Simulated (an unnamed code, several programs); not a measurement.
Ca2TeS, ordered on the rocksalt lattice (R-3m) with 4 atoms a cell, relaxed with PBE in the unnamed code (plane waves, PAW): it is trigonal, R-3m (No. 166); conventional cell a = 4.263 Å, c = 21.131 Å, 27.72 Å³ an atom. Around S lie 6 Ca at 2.93 Å; around Te lie 6 Ca at 3.13 Å; around Ca lie 3 S at 2.93 Å and 3 Te at 3.13 Å. The cell was then scaled with its shape and fractional coordinates held, which makes it stiffer than a relaxed compression. (Calculated; spin-unpolarised; the phase may be known or hypothetical.)

```tsv
V (Å³/atom)	E (meV/atom)
26.052	15.64
26.884	3.68
27.715	0.00
29.378	12.96
```

Question: Pass a cubic E = c₀ + c₁u + c₂u² + c₃u³, with u = V − 27.507 Å³, through these points.

Answer: c₀ = 0.21, c₁ = -2.100, c₂ = 5.373, c₃ = -0.3249 (meV and Å³).

Question: Where is the minimum, and what bulk modulus follows?

Answer: dE/du = 0 at u = +0.199, so V₀ = 27.71 Å³. B = V₀ d²E/dV² = 27.71 × (2c₂ + 6c₃u) = 27.71 × 10.359 = 287 meV/Å³, and 1 meV/Å³ is 0.16022 GPa: 46 GPa. A third-order Birch-Murnaghan fit to all five points gives 27.71 Å³ and 46 GPa.

Question: Predict the energy and the pressure at the withheld volume, 28.547 Å³.

Answer: With u = +1.040: E ≈ 3.47 meV and P = −dE/dV ≈ -1.29 GPa. The run gives 3.43 meV and, from its stress, -1.28 GPa.

Run times: 5 of the runs behind this (PBE single point; inputs of 4 atoms) took 1.9 to 2.2 s of wall time each (median 2 s), on 2 threads of Arm Neoverse V2. Launch command: `dft run input.yaml --threads 2 --pin off --max-ram 2764MiB --backend cpu --events-out ev --progress --plain --runs-dir out`. The hosts were shared, and the unnamed code was a development build.
